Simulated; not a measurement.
## Which arrangement of a defect in wurtzite AlN is lowest?

Calculated with an electronic-structure code (density functional theory, PAW, plane waves); no spin–orbit coupling unless a column names it. Supercell Al48N49, charge 0, a = 9.341 Å, b = 10.787 Å, c = 9.967 Å, α = 90.00°, β = 90.00°, γ = 90.00°, the single k point (¼, ¼, ¼) without its symmetry partners. All starts hold the same atoms, so total energies compare directly. Each was relaxed with PBEsol in a fixed cell; other functionals are single points on PBEsol atoms.

Starts (places in fractions of the cell):
- start 1: N started midway between two neighbours at (0.500, 0.500, 0.469)
- start 2: an added N started as a split pair with a N atom at (0.500, 0.583, 0.440)
- start 3: N started in the widest void at (0.667, 0.500, 0.594)
- start 4: N started on an Al site and Al started in the widest void, 2.37 Å apart on the ideal sites at (0.500, 0.417, 0.498; 0.333, 0.500, 0.344)
- start 5: N started at a second open point at (0.591, 0.538, 0.594)

Task: Which start is likely to end lowest, and by about how much?

Result: PBEsol: start 1, start 3, start 4, start 5 (one structure), by 0.13 eV over the next; HSE06: start 1, start 3, start 4, start 5 (one structure), by 0.20 eV over the next.

```
  start  PBEsol energy above the lowest (eV)  HSE06 energy above the lowest (eV)  moment (μB; PBEsol, HSE06)       nearest atoms at the end (Å)
start 1                                 0.03                                0.03                    1.0; 1.0  N 1.38, Al 1.84, Al 1.86, Al 2.21
start 2                                 0.13                                0.20                    1.0; 1.0  N 1.38, Al 1.82, Al 1.96, Al 1.99
start 3                                 0.03                                0.03                    1.0; 1.0  N 1.38, Al 1.84, Al 1.86, Al 2.20
start 4                                 0.00                                0.00                    1.0; 1.0  N 1.37, Al 1.85, Al 1.85, Al 2.20
start 5                                 0.03                                0.03                    1.0; 1.0  N 1.37, Al 1.84, Al 1.86, Al 2.20
```

The functionals agree on the lowest. By HSE06 the Boltzmann weight of the second against the lowest is about 0.1 at 1000 K, before site counts and vibrations. In start 3, start 4 an atom moved over 1.2 Å, so the end is another structure than the start's name says.

Nearest atoms count from the first placed atom, else from the first vacant site. Each end is a point of small forces, not tested as a minimum, and a lower structure may exist that no start reached.

Wall times with 97 atoms in the input: HSE06 single point (5 runs), 44 s to 4.7 min each on one NVIDIA GB300 or H100 GPU, with 2 to 8 threads; PBEsol relaxation (5 runs), 22 s to 2.9 min each on one NVIDIA GB200 or H100 GPU, with 2 to 8 threads. They ran on one NVIDIA GB200 or GB300 or H100 GPU, with 2 to 8 threads of AMD EPYC 7R13 or Arm Neoverse V2. Launch command of the longest: `dft run in.yaml --threads 2 --pin off --max-ram 30400MiB --runs-dir r --events-out ev --progress --plain --backend cuda --devices 0, --max-vram 18GiB`. Each time covers all that its run computed. The hosts were shared, so the times are rough. The program was a development build.
